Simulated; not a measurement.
# Lu, bcc: geometry optimisation

Method: DFT, PBEsol, plane waves (420 eV) with PAW, scalar-relativistic. (PAW data from PBE, frozen cores regenerated.)

k-point mesh 11×11×11, Fermi-Dirac smearing 0.1 eV, no spin polarisation. Cell and atoms relax.

Starting structure:

```yaml
crystal:
  lattice:
    - [-1.9464185914, 1.9464185914, 1.9464185914]
    - [1.9464185914, -1.9464185914, 1.9464185914]
    - [1.9464185914, 1.9464185914, -1.9464185914]
  atoms:
    - { symbol: Lu, position: [0.0, 0.0, 0.0] }
hamiltonian:
  xc: pbesol
  pseudopotentials:
    kind: paw
    paw:
      Lu: "pseudopotentials/Lu.paw"
basis:
  ecutwfc: 420
  fft_grid_basis: typed
kpoints:
  mp_grid: { grid: [11, 11, 11], shift: [0, 0, 0] }
magnetization:
  spin_polarized: false
scf:
  occupations: { method: fermi_dirac, width: 0.1 }
relax:
  max_steps: 60
  f_tol: 0.01
  cell: {}
```

Q: What cell does the relaxation end in?

A: Im-3m with a = 3.824 Å; 27.97 Å³ per atom against 29.50 at the start (-5.2 %).

Q: How much energy does the relaxation gain?

A: 11.0 meV per atom.

Timing: the PBEsol relaxation behind this took 4.2 s (wall time) on 2 threads (processor not recorded). The program was a development build.
